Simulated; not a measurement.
**EuO: what a change of element does**

Method: PBEsol, scalar-relativistic; spin polarisation where moments were expected; PAW, 420 eV, Gaussian smearing of 0.05 eV.

EuO was relaxed to zero pressure in the rocksalt structure.

The structure is cubic, space group Fm-3m (No. 225). Conventional cell: a = 4.968 Å, b = 4.968 Å, c = 4.968 Å, α = 90.00°, β = 90.00°, γ = 90.00°. Eu (site symmetry m-3m) is surrounded by 6 O at 2.48 Å. Around O (site symmetry m-3m) lie 6 Eu at 2.48 Å. Neighbours are those within 15 % of a site's shortest distance, so a longer bond may be listed from one end only.

Results for EuO: a (Å) 4.968, V (Å³/atom) 15.33, shortest unlike bond (Å) 2.48, gap (eV) metal, largest moment (μB) 6.52, moments parallel, B0 (GPa) 111, E_f (eV/atom) -2.94.

Q: All O is replaced by Te and the cell relaxed again in the same space group. What comes out?

A: EuTe: a (Å) 6.389, V (Å³/atom) 32.59, shortest unlike bond (Å) 3.19, gap (eV) metal, largest moment (μB) 6.80, moments parallel, B0 (GPa) 38, E_f (eV/atom) -1.71.

The volume changes by +112.6 %, or +28.6 % in mean length, and the shortest unlike bond by 0.71 Å. The bulk modulus goes from 111.4 to 38.2 GPa. The formation energy moves by 1.23 eV/atom, so EuO is the more strongly bound against its own elements.

The magnetic order is the one that the runs kept or chose among a few; it needn't be the lowest. Without a U the 4f levels of Eu lie too near the Fermi level, which narrows or closes gaps and makes cells with divalent Eu too short. The heavy elements are treated without spin–orbit coupling. The PAW datasets were made for PBE. E_f is the formation energy from the elements run alike, at 0 K, without zero-point energy or any correction for the binding of gas molecules or dispersion between the molecules, chains or layers of the solid elements; it is good to about 0.01 eV/atom as a calculation, less where an element has an open f shell.

All runs used the PAW datasets of the set soft_2.

Timing: 10 of the runs behind this (inputs of 2 atoms) took 2.7 to 4.3 s of wall time each (median 3 s), on 4 threads (processor not recorded). Launch command of the longest: `dft run input.yaml --threads 4 --pin off --max-ram 4096MiB --backend cpu --events-out ev --progress --plain --runs-dir out`. The program was a development build.
